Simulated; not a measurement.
These are results of an electronic-structure code, DFT PBE, scalar-relativistic, plane waves, PAW, not measurements. The screen uses 420 eV, coarse Γ-centred meshes (up to 0.6 Å⁻¹ on the start cell), Gaussian smearing of 0.2 eV, tolerances of 0.08 eV/Å and 0.8 GPa and 16 steps at most, with the symmetry of each start kept. No spin polarisation. Energies are free energies per atom, good to about 0.1 eV/atom between metallic cells, end volumes are rough, and groups of ends are read at 0.1 Å.

Two trial cells of BaHfRe3B, not yet relaxed:

Cell 1.

```yaml
crystal:
  lattice:
    - [4.77638, 0.00000, 0.00000]
    - [0.00000, 4.77638, 0.00000]
    - [0.00000, 0.00000, 5.74023]
  atoms:
    - { symbol: Ba, position: [0.00000, 0.00000, 0.50000] }
    - { symbol: Hf, position: [0.50000, 0.50000, 0.50000] }
    - { symbol: Re, position: [0.00000, 0.50000, 0.00000] }
    - { symbol: Re, position: [0.50000, 0.00000, 0.00000] }
    - { symbol: Re, position: [0.00000, 0.00000, 0.00000] }
    - { symbol: B, position: [0.50000, 0.50000, 0.00000] }
```

Cell 2.

```yaml
crystal:
  lattice:
    - [4.35194, 0.00000, 0.00000]
    - [0.00000, 4.35194, 0.00000]
    - [0.00000, 0.00000, 6.90143]
  atoms:
    - { symbol: Ba, position: [0.00000, 0.00000, 0.45277] }
    - { symbol: Hf, position: [0.50000, 0.50000, 0.50012] }
    - { symbol: Re, position: [0.00000, 0.50000, 0.04391] }
    - { symbol: Re, position: [0.50000, 0.00000, 0.04391] }
    - { symbol: Re, position: [0.50000, 0.50000, 0.82617] }
    - { symbol: B, position: [0.00000, 0.00000, 0.74355] }
```

Problem. Compare their energies before and after the relaxation.

Solution. As given, cell 1 is lower by 0.99 eV/atom. Relaxed, cell 2 is lower by 1.02 eV/atom, so the order turns round. Cell 1 goes from P4/mmm at 21.8 Å³/atom to P4/mmm at 20.6 Å³/atom and gains 0.05 eV/atom. Cell 2 goes from P4mm at 21.8 Å³/atom to P4mm at 19.3 Å³/atom and gains 2.07 eV/atom. The closest pair in cell 1 goes from Re–B and Re–Re at 2.39 Å to Re–B and Re–Re at 2.40 Å. The closest pair in cell 2 goes from Ba–B at 2.01 Å to Re–B at 2.19 Å. At the end: counting Ba, Hf or Re atoms around B (for each partner element, those within 1.25 times its shortest distance or 1.15 times the sum of covalent radii, where it is the nearest in units of that sum or under 1.3), cell 1 has B 6 and cell 2 has B 10.

Spin–orbit coupling, which can matter for Hf and Re, is left out.

Of two of the runs behind this (PBE cell relaxation; inputs of 6 atoms), the shorter took 16 s of wall time and the longer 74 s, on one thread of Intel Xeon 6975P-C (Granite Rapids). Launch command: `dft run input.yaml --threads 1 --pin off --max-ram 2560MiB --backend cpu --events-out ev --progress --plain --runs-dir out`. The hosts were shared, so the times are rough. The program was a development build.
